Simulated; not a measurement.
These are results of DFT PBE, scalar-relativistic, plane waves, PAW, not measurements. All cells share a 420 eV cutoff and Γ-centred k meshes spaced at most about 0.3 Å⁻¹ (about 0.25 or finer for metals, 2π included). Spin is collinear in cells that carry moments; the others ran without spin or lost their moments.

Each guess is relaxed in cell and atoms at zero pressure, on a coarse mesh first where it starts far from rest and then on a converged one. The steps can't lower the symmetry of the start, but it can rise. Energies are static (0 K, no zero-point motion).

Two unrelaxed guesses for Mg3NbO2:

A.

Space group P6/mmm (No. 191). a = 5.199 Å, b = 5.199 Å, c = 4.114 Å, α = 90.00°, β = 90.00°, γ = 120.00°
| atom | site | symmetry | x | y | z |
| --- | --- | --- | --- | --- | --- |
| Mg | 3g | mmm | 0.5000 | 0.0000 | 0.5000 |
| Nb | 1b | 6/mmm | 0.0000 | 0.0000 | 0.5000 |
| O | 2d | -6m2 | 0.3333 | 0.6667 | 0.5000 |

B.

Space group P6/mmm (No. 191). a = 5.160 Å, b = 5.160 Å, c = 3.657 Å, α = 90.00°, β = 90.00°, γ = 120.00°
| atom | site | symmetry | x | y | z |
| --- | --- | --- | --- | --- | --- |
| Mg | 3g | mmm | 0.5000 | 0.0000 | 0.5000 |
| Nb | 1a | 6/mmm | 0.0000 | 0.0000 | 0.0000 |
| O | 2c | -6m2 | 0.3333 | 0.6667 | 0.0000 |

Question: Do they relax into the same structure? If not, which is lower?

Answer: No. B ends lower, by 0.45 eV/atom. A: P6/mmm at 16.0 Å³/atom → P6/mmm at 19.4 Å³/atom; B: P6/mmm at 14.1 Å³/atom → P6/mmm at 13.7 Å³/atom. Counting O atoms around Mg and Nb (those within 1.25 times the shortest such distance or 1.15 times the sum of covalent radii; the shortest distance is added where it is long for a bond), the end of A has Mg 2, Nb 6 from 3.8 Å and the end of B has Mg 4, Nb 6 from 3.4 Å. End of A. Conventional cell: a = 6.558 Å, c = 3.120 Å. Around Mg lie 2 O at 1.89 Å, 6 Mg at 3.12–3.28 Å and 2 Nb at 3.28 Å; Nb is surrounded by 2 Nb at 3.12 Å, 6 Mg at 3.28 Å and 6 O at 3.79 Å; O is surrounded by 3 Mg at 1.89 Å, 2 O at 3.12 Å, 6 Mg at 3.65 Å, 3 Nb at 3.79 Å and 3 O at 3.79 Å. End of B. Conventional cell: a = 5.867 Å, c = 2.750 Å. Mg is surrounded by 4 O at 2.18 Å, 2 Mg at 2.75 Å, 4 Mg at 2.93 Å and 4 Nb at 3.24 Å; Nb has 2 Nb at 2.75 Å and 12 Mg at 3.24 Å; O is surrounded by 6 Mg at 2.18 Å.

Ends held by symmetry can be saddle points. In P6/mmm at 13.7 Å³/atom an odd number of electrons in the primitive cell allows no gap without spin; a larger cell or a magnetic state could open one. A magnetic state wasn't ruled out in cells without spin, among them P6/mmm at 13.7 Å³/atom. Another magnetic order may lie lower.
